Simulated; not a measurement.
# In2PN (ordering on zincblende): the band gap by level of theory

All numbers come from a plane-wave code. No magnetic order. The prototype was imposed, so other structures may be more stable.

The cell is In2PN as one 8-atom ordering (R3m) on the zincblende lattice; cell and atoms were relaxed with r2SCAN. The symmetry is R3m (No. 160, trigonal); conventional cell a = 3.841 Å, c = 38.184 Å, 20.33 Å³ an atom. N is surrounded by 4 In at 2.17–2.29 Å; N is surrounded by 4 In at 2.16–2.30 Å; P is surrounded by 4 In at 2.46–2.55 Å; P is surrounded by 4 In at 2.47–2.52 Å; In is surrounded by 4 N at 2.16–2.29 Å; In is surrounded by 3 N at 2.30 Å and 1 P at 2.55 Å; In is surrounded by 4 P at 2.46–2.52 Å; In is surrounded by 1 N at 2.17 Å and 3 P at 2.47 Å.

```
N P In
1.0
     1.92073    1.10893   12.72802
    -1.92073    1.10893   12.72802
     0.00000   -2.21787   12.72802
N P In
2 2 4
Direct
  0.00589 0.00589 0.00589
  0.74449 0.74449 0.74449
  0.49350 0.49350 0.49350
  0.25419 0.25419 0.25419
  0.68784 0.68784 0.68784
  0.42664 0.42664 0.42664
  0.18826 0.18826 0.18826
  0.94919 0.94919 0.94919
```

Relaxed lattice by functional, symmetry kept:

| functional | k mesh | a (Å) | c (Å) | volume (Å³/atom) |
| --- | --- | --- | --- | --- |
| PBE | 8×8×8 | 3.879 | 38.585 | 20.95 |
| r2SCAN | 8×8×8 | 3.841 | 38.184 | 20.33 |

Gaps on the r2SCAN cell, each the least over its mesh and the special points:

| level | k mesh | gap (eV) | kind | edges | least direct gap (eV) | rough cost |
| --- | --- | --- | --- | --- | --- | --- |
| PBE | 8×8×8 | none (overlap 0.25) | – | – | – | 80 core-seconds |
| PBE+SOC | 8×8×8 | none (overlap 0.22) | – | – | – | 11 core-minutes |
| r2SCAN | 8×8×8 | none (overlap 0.22) | – | – | – | 2.1 core-minutes |

All runs use a smearing of 0.02 eV.
Wave cutoffs: 420 eV, 500 eV (r2SCAN).
Points off the special ones are mesh points or PBE's searched band edges, reused at the other levels.
Costs come from shared machines and give only the order; PBE's includes the band path. The runs had 4 threads of Arm Neoverse V1, on a shared host.

r2SCAN gives no gap: the lowest nominally empty band dips 0.22 eV below the top of the last filled one (its bottom at Γ–S₀ (0.20 of the way from Γ), the top at Γ), so the cell is a metal or semimetal at this level. With PBE+SOC the bands overlap by 0.22 eV (counted from 1, band 72 peaks at Γ and band 73 bottoms out at Γ–S₀ (0.20 of the way from Γ)): no gap.

No level opens a gap, but no hybrid is among them, and semilocal functionals can close a real gap.

Only the levels marked +SOC include spin-orbit coupling.
